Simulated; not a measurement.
input.yaml

```yaml
crystal:
  lattice:
    - [-1.9934980036, 1.6349768922, 1.4593661329]
    - [1.6349768922, -1.9934980036, 1.4593661329]
    - [3.624168432, 3.624168432, -2.115998205]
  atoms:
    - { symbol: Ti, position: [0.9583483055, 0.0416516945, 1.0] }
    - { symbol: Ti, position: [0.7916516945, 0.2083483055, 0.5] }
hamiltonian:
  xc: blyp
  pseudopotentials:
    kind: paw
    paw:
      Ti: "pseudopotentials/Ti.paw"
basis:
  ecutwfc: 420
  fft_grid_basis: typed
kpoints:
  mp_grid: { grid: [23, 23, 11], shift: [0, 0, 0] }
magnetization:
  spin_polarized: false
scf:
  occupations: { method: fermi_dirac, width: 0.1 }
```

and its output:

```
Engine: dft, aarch64-unknown-linux-gnu
Pseudopotentials: kind: paw
Pseudopotential: Ti, paw, valence charge 12, recommended cutoff 420 eV (normal) 
Functional definition: BLYP
  parameter beta = 0.0042
  parameter a = 0.04918
  parameter b = 0.132
  parameter c = 0.2533
  parameter d = 0.349
  exchange = b88_x(beta = beta)
  correlation = lyp_c(a = a, b = b, c = c, d = d)
Crystal: 2 atoms, lattice volume = 35.629 Å³
Basis set: ecut = 420 eV, 687 PW (Γ), exchange–correlation on 40×40×80 points (8 copies of the dense FFT grid, shifted against one another)
Bands: 16, of which v1, the nominal top of the filled ones, is band 12 counted from 1 (11 counted from 0)
Symmetry: 4 space group operations
Space group: C2/c (ITA 15), of the structure as read, at distance tolerance 3.3e-5 Å
k-points: 1524 of 5819
Non-local potential: Ti, projectors of the file, l = 0: 3, l = 1: 2, l = 2: 3, l = 3: 1
PAW form: soft (Blöchl's): semilocal exchange-correlation on the pseudo side does not see the compensation charge
PAW frozen core: Ti, regenerated for the run's functional, and the local potential with it (the file was generated under x = pbe(κ = 0.804, μ = 0.2195149727645171), c = pbe(β = 0.06672455060314922))
PAW one-centre angular grid: Ti, 590 points (default); XC on 64 Gauss nodes
Initial density: superposition of atomic densities (neutral atoms: chi_scale 0, normalization atom), corrected by the library's trained network
Initial wavefunctions: pseudopotential atomic-orbital guess
Functional: x = b88, c = lyp
SCF iter   1: F=—  HF=-5011.843029 eV  |F-HF|=—  |Δ(HF+E_count)|=         —  Δρ=1.26e-2  dr2=5.96e-2  ethr=1.77e-3  ⟨swp⟩=4.4  Hψ=227876  notcnv=0
automatic band count: the SCF goes on with 20 bands, as 16 were too few: the levels above may hold too much charge
SCF iter   2: F=—  HF=-5011.831701 eV  |F-HF|=—  |Δ(HF+E_count)|=   1.13e-2  Δρ=7.04e-3  dr2=1.98e-2  ethr=2.48e-4  ⟨swp⟩=2.0  Hψ=51445  notcnv=0  defer=98
SCF iter   3: F=—  HF=-5011.827738 eV  |F-HF|=—  |Δ(HF+E_count)|=   3.96e-3  Δρ=6.72e-4  dr2=1.58e-4  ethr=8.24e-5  ⟨swp⟩=2.4  Hψ=52049  notcnv=0  defer=98
SCF iter   4: F=—  HF=-5011.827798 eV  |F-HF|=—  |Δ(HF+E_count)|=   6.01e-5  Δρ=9.59e-5  dr2=1.36e-6  ethr=6.57e-7  ⟨swp⟩=2.3  Hψ=44471  notcnv=0  defer=98
SCF iter   5: F=—  HF=-5011.827800 eV  |F-HF|=—  |Δ(HF+E_count)|=   1.60e-6  Δρ=2.59e-5  dr2=1.10e-7  ethr=5.68e-9  ⟨swp⟩=2.9  Hψ=55061  notcnv=0  defer=98
SCF iter   6: F=-5011.827800 eV  HF=-5011.827800 eV  |F-HF|=3.17e-9  |Δ(HF+E_count)|=   1.92e-7  Δρ=4.54e-6  dr2=6.28e-9  ethr=4.17e-10  ⟨swp⟩=2.0  Hψ=55241  notcnv=0
SCF 1 converged in 6 iterations: F = -5011.827800 eV  dr2 = 6.28e-9
SCF converged after 6 iterations
Free energy (F): -5011.827800 eV
Harris-Foulkes:  -5011.827800 eV  (|F-HF|=3.17e-9)
Internal energy: -5011.746298 eV  (E = F + TS)
E sigma→0 (E₀):  -5011.787049 eV
Entropy (-TS):   -0.081502 eV (-40.751 meV/atom)
Fermi energy:    13.406749 eV
--- Per-component energies (eV) ---
  E_band       = -313.168853
  E_kinetic    = 544.683984
  E_local      = -1660.396083  (includes V_loc(G=0)·N_el)
  E_nonlocal   = 16.926166
  E_hartree    = 682.482796
  E_xc         = -190.701415
  E_vxc        = -238.525878  (∫ρ·V_xc dr)
  E_paw        = -2112.079727  (= ΣΔE_a)
  E_vpaw       = -340.818977  (= ΣTr[D̂ρ^β])
  E_aug_tail   = 0.000219  (compensation charges beyond the density's cutoff)
  E_ewald      = -2292.696106
  E_core_change = 0.033868  (= ΣΔE_core)
  E_smearing   = -0.081502  (= −TS)
  E_closure    = 0.000000  (closes the sum)
  Σ components = -5011.827800   (vs F -5011.827800, Δ=0.00e0)
```

The run behind this (2 atoms in its input) took 22 s of wall time on 2 threads (processor not recorded). The program was a development build.
